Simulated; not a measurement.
Computed with an electronic-structure code, DFT PBE, scalar-relativistic, plane waves, PAW. Settings: cutoff 420 eV, Γ-centred meshes spaced at most about 0.3 Å⁻¹ (2π included), Gaussian smearing. No spin polarisation in the final relaxations.

Temperature and zero-point effects are left out.

Two relaxed structures of BeZn₃Te₄:

A.

```cif
data_structure
_symmetry_space_group_name_H-M 'P-4m2'
_symmetry_Int_Tables_number 115
_cell_length_a 4.2697
_cell_length_b 4.2697
_cell_length_c 12.1620
_cell_angle_alpha 90.000
_cell_angle_beta 90.000
_cell_angle_gamma 90.000
_cell_volume 221.72
loop_
_atom_site_label
_atom_site_type_symbol
_atom_site_symmetry_multiplicity
_atom_site_Wyckoff_symbol
_atom_site_fract_x
_atom_site_fract_y
_atom_site_fract_z
_atom_site_occupancy
Be1 Be 1 b 0.50000 0.50000 0.00000 1
Zn1 Zn 2 e 0.00000 0.00000 0.24016 1
Zn2 Zn 1 c 0.50000 0.50000 0.50000 1
Te1 Te 2 g 0.50000 0.00000 0.37001 1
Te2 Te 2 g 0.50000 0.00000 0.89086 1
```

B.

```cif
data_structure
_symmetry_space_group_name_H-M 'I-42m'
_symmetry_Int_Tables_number 121
_cell_length_a 6.0500
_cell_length_b 6.0500
_cell_length_c 12.0759
_cell_angle_alpha 90.000
_cell_angle_beta 90.000
_cell_angle_gamma 90.000
_cell_volume 442.01
loop_
_atom_site_label
_atom_site_type_symbol
_atom_site_symmetry_multiplicity
_atom_site_Wyckoff_symbol
_atom_site_fract_x
_atom_site_fract_y
_atom_site_fract_z
_atom_site_occupancy
Be1 Be 2 b 0.50000 0.50000 0.00000 1
Zn1 Zn 2 a 0.00000 0.00000 0.00000 1
Zn2 Zn 4 d 0.50000 0.00000 0.25000 1
Te1 Te 8 i 0.73536 0.73536 0.11913 1
```

**Question.** Which would you expect to be lower, and how large is the difference?

**Answer.** B is lower, by 11 meV/atom. A has Be and Zn ordered on zinc blende sites, space group P-4m2 (No. 115), 27.7 Å³/atom and a gap of 1.51 eV on its mesh; B has Be and Zn ordered on zinc blende sites, space group I-42m (No. 121), 27.6 Å³/atom and a gap of 1.61 eV. Counting Te atoms around Be and Zn (those within 1.25 times the shortest such distance or 1.15 times the sum of covalent radii, 1.27 where that leaves under three), A and B both have Be 4, Zn 4. Both come from invented guesses.

These runs have no spin–orbit coupling, which can matter for Te. Kohn–Sham gaps at this level usually fall short of measured ones. The missing spin–orbit coupling can work the other way here. Cells relaxed within their symmetry can be saddle points.

Run times: of two of the runs behind this (PBE cell relaxation; inputs of 8 atoms), the shorter took 2.8 min of wall time and the longer 5.4 min, on one thread of Intel Xeon at 2.5 GHz (Skylake/Cascade Lake). Launch command: `dft run input.yaml --threads 1 --pin off --max-ram 2560MiB --backend cpu --events-out ev --progress --plain --runs-dir out`. The hosts were shared, and the program was a development build.
